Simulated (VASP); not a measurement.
# H₅O₂: training a force field on the fly along a reaction coordinate

H₅O₂, molecule in box, 7 atoms in the cell. PBE, machine-learned force field trained on the fly; PAW potentials O, H (PBE set).

## Input

INCAR.step1:
```
ALGO = Fast
ANDERSEN_PROB = 0.1
EDIFF = 1E-5
ENCUT = 400
IBRION = 0
INCREM = 0.0
ISIF = 2
ISMEAR = 0
ISYM = 0
LCHARG = False
LREAL = False
LWAVE = False
MDALGO = 1
ML_CTIFOR = 1E-6
ML_ICRITERIA = 0
ML_LMLFF = True
ML_MODE = train
ML_NMDINT = 1
ML_WTSIF = 1E-10
NELECT = 16.0
NELM = 100
NELMIN = 4
NSW = 160
POTIM = 0.5
PREC = Normal
RANDOM_SEED = 543541 0 0
SIGMA = 0.05
TEBEG = 300
```

INCAR.step2:
```
ALGO = Fast
ANDERSEN_PROB = 0.1
EDIFF = 1E-5
ENCUT = 400
IBRION = 0
INCREM = 0.00025500004
ISIF = 2
ISMEAR = 0
ISYM = 0
LCHARG = False
LREAL = False
LWAVE = False
MDALGO = 1
ML_CTIFOR = 0.02
ML_LMLFF = True
ML_MODE = train
ML_NMDINT = 2
ML_WTSIF = 1E-10
NELECT = 16.0
NELM = 100
NELMIN = 4
NSW = 4000
POTIM = 0.5
PREC = Normal
RANDOM_SEED = 22159 0 0
SIGMA = 0.05
TEBEG = 390
```

INCAR.step3, as INCAR.step2 but for:
```
- INCREM = 0.00025500004
- RANDOM_SEED = 22159 0 0
+ INCREM = -0.00025500004
+ RANDOM_SEED = 89694 0 0
```

INCAR.step4:
```
ALGO = Fast
EDIFF = 1E-5
ENCUT = 400
ISMEAR = 0
ISYM = 0
LCHARG = False
LREAL = False
LWAVE = False
ML_LMLFF = True
ML_MODE = refit
ML_WTSIF = 1E-10
NELECT = 16.0
NELM = 100
NELMIN = 4
PREC = Normal
SIGMA = 0.05
```

INCAR.step5:
```
ANDERSEN_PROB = 0.01
ENCUT = 400
IBRION = 0
INCREM = 0.00028333338
ISIF = 2
ISMEAR = 0
ISYM = 0
LBLUEOUT = True
LCHARG = False
LWAVE = False
MDALGO = 1
ML_LMLFF = True
ML_MODE = run
ML_OUTBLOCK = 10
NSW = 3600
NWRITE = 0
POTIM = 0.5
PREC = Normal
RANDOM_SEED = 234428 0 0
SIGMA = 0.05
TEBEG = 300
```

INCAR.step6:
```
ENCUT = 400
IBRION = -1
ISMEAR = 0
ISYM = 0
LCHARG = False
LWAVE = False
ML_LMLFF = True
ML_MODE = run
NSW = 0
NWRITE = 2
PREC = Normal
SIGMA = 0.05
```

INCAR.step7:
```
ALGO = Fast
EDIFF = 1E-5
ENCUT = 400
ISMEAR = 0
ISYM = 0
LCHARG = False
LREAL = False
LWAVE = False
NELECT = 16.0
NELM = 100
NELMIN = 4
PREC = Normal
SIGMA = 0.05
```

KPOINTS:
```
k-points
0
Gamma
  1 1 1
```

ICONST:
```
R 3 1 0
R 3 2 0
S 1.0 -1.0 0
```

POSCAR.step1:
```
H5O2
1.0
    9.5000000000      0.0000000000      0.0000000000
    0.0000000000      8.5000000000      0.0000000000
    0.0000000000      0.0000000000      8.5000000000
O H
2 5
Direct
    0.3710526300      0.5000000000      0.5000000000
    0.6289473700      0.5000000000      0.5000000000
    0.4731578900      0.5000000000      0.5000000000
    0.3226229400      0.6017986600      0.5000000000
    0.3226229400      0.3982013400      0.5000000000
    0.6773770600      0.5508993300      0.5881602300
    0.6773770600      0.4491006700      0.4118397700
```

POSCAR.step6:
```
H5O2
   1.00000000000000
     9.5000000000000000    0.0000000000000000    0.0000000000000000
     0.0000000000000000    8.5000000000000000    0.0000000000000000
     0.0000000000000000    0.0000000000000000    8.5000000000000000
  O               H
     2     5
Direct
  0.3740535800    0.5280636900    0.5279511300
  0.6260001200    0.4723070100    0.4709582200
  0.4835062400    0.5134122300    0.5263384600
  0.3399895700    0.6406300100    0.5486923600
  0.3278396500    0.4555181500    0.6098893700
  0.6457967000    0.5149656700    0.3666879200
  0.6751665400    0.3695427400    0.4658421800
```

POSCAR.step8:
```
H5O2
   1.00000000000000
     9.5000000000000000    0.0000000000000000    0.0000000000000000
     0.0000000000000000    8.5000000000000000    0.0000000000000000
     0.0000000000000000    0.0000000000000000    8.5000000000000000
  O               H
     2     5
Direct
  0.3895699200    0.5512077200    0.5253380800
  0.6087594500    0.4471753300    0.4695512200
  0.5024174500    0.5082802100    0.4964664300
  0.3267224700    0.6076834300    0.4484335700
  0.3751945400    0.6011468100    0.6273948100
  0.6920739800    0.4836718100    0.5234154100
  0.6034794800    0.3250889500    0.4860610700
```

Commands (each step's output is kept before the next begins):
```
cat potpaw_PBE.64/O/POTCAR potpaw_PBE.64/H/POTCAR > POTCAR
cp INCAR.step1 INCAR
cp POSCAR.step1 POSCAR
mpirun -np 4 vasp_gam > vasp.out
cp ML_ABN ../ML_AB
cp CONTCAR POSCAR
cp ../ML_AB ML_AB
cp INCAR.step2 INCAR
mpirun -np 4 vasp_gam > vasp.out
cp ML_ABN ../ML_AB
cp CONTCAR POSCAR
cp ../ML_AB ML_AB
cp INCAR.step3 INCAR
mpirun -np 4 vasp_gam > vasp.out
cp ML_ABN ../ML_AB
cp ML_FFN ../ML_FF.bayes
cp CONTCAR POSCAR
cp ../ML_AB ML_AB
cp INCAR.step4 INCAR
mpirun -np 4 vasp_gam > vasp.out
cp ML_FFN ../ML_FF
cp ../ML_FF ML_FF
cp INCAR.step5 INCAR
mpirun -np 4 vasp_gam > vasp.out
cp XDATCAR ../XDATCAR.path
# POSCAR: frame 29 of ../XDATCAR.path
cp INCAR.step6 INCAR
cp POSCAR.step6 POSCAR
mpirun -np 4 vasp_gam > vasp.out
rm ML_AB
# POSCAR: frame 29 of ../XDATCAR.path
cp INCAR.step7 INCAR
mpirun -np 4 vasp_gam > vasp.out
# POSCAR: frame 180 of ../XDATCAR.path
cp INCAR.step6 INCAR
cp POSCAR.step8 POSCAR
mpirun -np 4 vasp_gam > vasp.out
# POSCAR: frame 180 of ../XDATCAR.path
cp INCAR.step7 INCAR
mpirun -np 4 vasp_gam > vasp.out
```

## Result

- Force error of the fit (eV/Å): 0.009
- Energy error of the fit (eV/atom): 0.0001
- DFT steps: 656

The training runs are MD at 300 to 390 K, 4.1 ps in all.

Reaction coordinate: H3 from O1 to O2 (difference of the two bonds).

Between a frame near the start and one halfway, the force field gives -0.122 eV and DFT -0.124 eV.

ICONST:
```
R 3 1 0
R 3 2 0
S 1.0 -1.0 0
```

ML_LOGFILE.step1:
```
# STATUS This line describes the overall status of each step.
# STATUS
# STATUS nstep ..... MD time step or input structure counter
# STATUS state ..... One-word description of step action
# STATUS             - "accurate"  (1) : Errors are low, force field is used
# STATUS             - "threshold" (2) : Errors exceeded threshold, structure is sampled from ab initio
# STATUS             - "learning"  (3) : Stored configurations are used for training force field
# STATUS             - "critical"  (4) : Errors are high, ab initio sampling and learning is enforced
# STATUS             - "predict"   (5) : Force field is used in prediction mode only, no error checking
# STATUS             - "predfast"  (6) : Prediction mode only, no error checking, no error estimates
# STATUS             - "interval"  (7) : Errors exceeded threshold, but too close to last sampling (ML_NMDINT)
# STATUS is ........ Integer representation of above one-word description (integer in parenthesis)
# STATUS doabin .... Perform ab initio calculation (T/F)
# STATUS iff ....... Force field available (T/F, False after startup hints to possible convergence problems)
[... 34 lines left out ...]
BEEF                  157   1.00419771E-05   8.80921424E-03   4.17714889E-03   1.00000000E-06   5.06449300E-01   2.07148945E-01
BEEF                  158   9.65082042E-06   8.40847412E-03   4.03909162E-03   1.00000000E-06   5.22349446E-01   2.13635836E-01
BEEF                  159   9.62322439E-06   8.27828925E-03   4.04222187E-03   1.00000000E-06   5.10397542E-01   2.08779715E-01
BEEF                  160   9.48510336E-06   8.08141892E-03   3.97324514E-03   1.00000000E-06   5.13269349E-01   2.09960281E-01
ERR                   157   1.59055875E-04   2.13552589E-02   4.55620322E+00
ERR                   158   1.61220633E-04   2.13211455E-02   4.74599049E+00
ERR                   159   1.56981132E-04   2.13784264E-02   4.49700056E+00
ERR                   160   1.56495969E-04   2.11802709E-02   4.72449352E+00
```

ML_LOGFILE.step2:
```
# STATUS This line describes the overall status of each step.
# STATUS
# STATUS nstep ..... MD time step or input structure counter
# STATUS state ..... One-word description of step action
# STATUS             - "accurate"  (1) : Errors are low, force field is used
# STATUS             - "threshold" (2) : Errors exceeded threshold, structure is sampled from ab initio
# STATUS             - "learning"  (3) : Stored configurations are used for training force field
# STATUS             - "critical"  (4) : Errors are high, ab initio sampling and learning is enforced
# STATUS             - "predict"   (5) : Force field is used in prediction mode only, no error checking
# STATUS             - "predfast"  (6) : Prediction mode only, no error checking, no error estimates
# STATUS             - "interval"  (7) : Errors exceeded threshold, but too close to last sampling (ML_NMDINT)
# STATUS is ........ Integer representation of above one-word description (integer in parenthesis)
# STATUS doabin .... Perform ab initio calculation (T/F)
# STATUS iff ....... Force field available (T/F, False after startup hints to possible convergence problems)
[... 34 lines left out ...]
BEEF                 3997   1.68600780E-05   1.00166347E-02   4.76701688E-03   1.14788698E-02   6.60327909E-02   3.67915040E-02
BEEF                 3998   1.66117858E-05   1.02159924E-02   4.70723599E-03   1.14788698E-02   6.40892906E-02   3.57691971E-02
BEEF                 3999   1.65149145E-05   1.03541790E-02   4.68127017E-03   1.14788698E-02   6.26903429E-02   3.49902510E-02
BEEF                 4000   1.66117544E-05   1.04548709E-02   4.71090885E-03   1.14788698E-02   6.18820612E-02   3.45186239E-02
ERR                  3904   3.04320158E-04   2.98234352E-02   4.38723375E+00
ERR                  3968   3.01393942E-04   2.97587484E-02   4.38332377E+00
ERR                  3978   3.01036442E-04   2.97160117E-02   4.39194707E+00
ERR                  3989   3.01554398E-04   2.97033505E-02   4.39348000E+00
```

ML_LOGFILE.step3:
```
# STATUS This line describes the overall status of each step.
# STATUS
# STATUS nstep ..... MD time step or input structure counter
# STATUS state ..... One-word description of step action
# STATUS             - "accurate"  (1) : Errors are low, force field is used
# STATUS             - "threshold" (2) : Errors exceeded threshold, structure is sampled from ab initio
# STATUS             - "learning"  (3) : Stored configurations are used for training force field
# STATUS             - "critical"  (4) : Errors are high, ab initio sampling and learning is enforced
# STATUS             - "predict"   (5) : Force field is used in prediction mode only, no error checking
# STATUS             - "predfast"  (6) : Prediction mode only, no error checking, no error estimates
# STATUS             - "interval"  (7) : Errors exceeded threshold, but too close to last sampling (ML_NMDINT)
# STATUS is ........ Integer representation of above one-word description (integer in parenthesis)
# STATUS doabin .... Perform ab initio calculation (T/F)
# STATUS iff ....... Force field available (T/F, False after startup hints to possible convergence problems)
[... 34 lines left out ...]
BEEF                 3997   2.70563209E-05   1.51350966E-02   6.37340095E-03   2.00000000E-02   7.40420046E-02   3.84069446E-02
BEEF                 3998   2.69129271E-05   1.49362688E-02   6.37712254E-03   2.00000000E-02   7.28948694E-02   3.78682037E-02
BEEF                 3999   2.70728635E-05   1.48269039E-02   6.49904978E-03   2.00000000E-02   7.21966181E-02   3.76830733E-02
BEEF                 4000   2.62690332E-05   1.47518000E-02   6.55928303E-03   2.00000000E-02   7.17512229E-02   3.75730014E-02
ERR                  1858   3.04612317E-04   2.99399380E-02   4.38178377E+00
ERR                  3168   3.04328217E-04   2.99425677E-02   4.36820162E+00
ERR                  3955   3.06619949E-04   2.96496117E-02   4.36506092E+00
ERR                  4000   3.11706423E-04   2.98499254E-02   4.36695175E+00
```

ML_LOGFILE.step4:
```
# STATUS This line describes the overall status of each step.
# STATUS
# STATUS nstep ..... MD time step or input structure counter
# STATUS state ..... One-word description of step action
# STATUS             - "accurate"  (1) : Errors are low, force field is used
# STATUS             - "threshold" (2) : Errors exceeded threshold, structure is sampled from ab initio
# STATUS             - "learning"  (3) : Stored configurations are used for training force field
# STATUS             - "critical"  (4) : Errors are high, ab initio sampling and learning is enforced
# STATUS             - "predict"   (5) : Force field is used in prediction mode only, no error checking
# STATUS             - "predfast"  (6) : Prediction mode only, no error checking, no error estimates
# STATUS             - "interval"  (7) : Errors exceeded threshold, but too close to last sampling (ML_NMDINT)
# STATUS is ........ Integer representation of above one-word description (integer in parenthesis)
# STATUS doabin .... Perform ab initio calculation (T/F)
# STATUS iff ....... Force field available (T/F, False after startup hints to possible convergence problems)
[... 19 lines left out ...]
# BEEF bee_max_stress ... Bayesian error estimate of stresses (max) (kB)
# BEEF bee_ave_stress ... Bayesian error estimate of stresses (average) (kB)
# BEEF              nstep       bee_energy    bee_max_force    bee_ave_force        threshold   bee_max_stress   bee_ave_stress
# BEEF                  2                3                4                5                6                7                8
# SPRSC This line shows the results of sparsification regarding the number
# SPRSC of reference structures and local reference configurations.
# SPRSC
STATUS                  0  learning  3      T      F         0         0
STATUS                  1  accurate  1      F      T         1         1
SPRSC                   0       655       655 O        199       199 H        540       540
ERR                     0   1.00058905E-04   8.70998105E-03   4.39521537E+00
```

Limits: the nuclei move classically; the cell's charge of +1 is balanced by a uniform background.

VASP 6.6.1 took 996 s on 4 cores (AMD EPYC 7R13 (Zen 3)), a shared host.
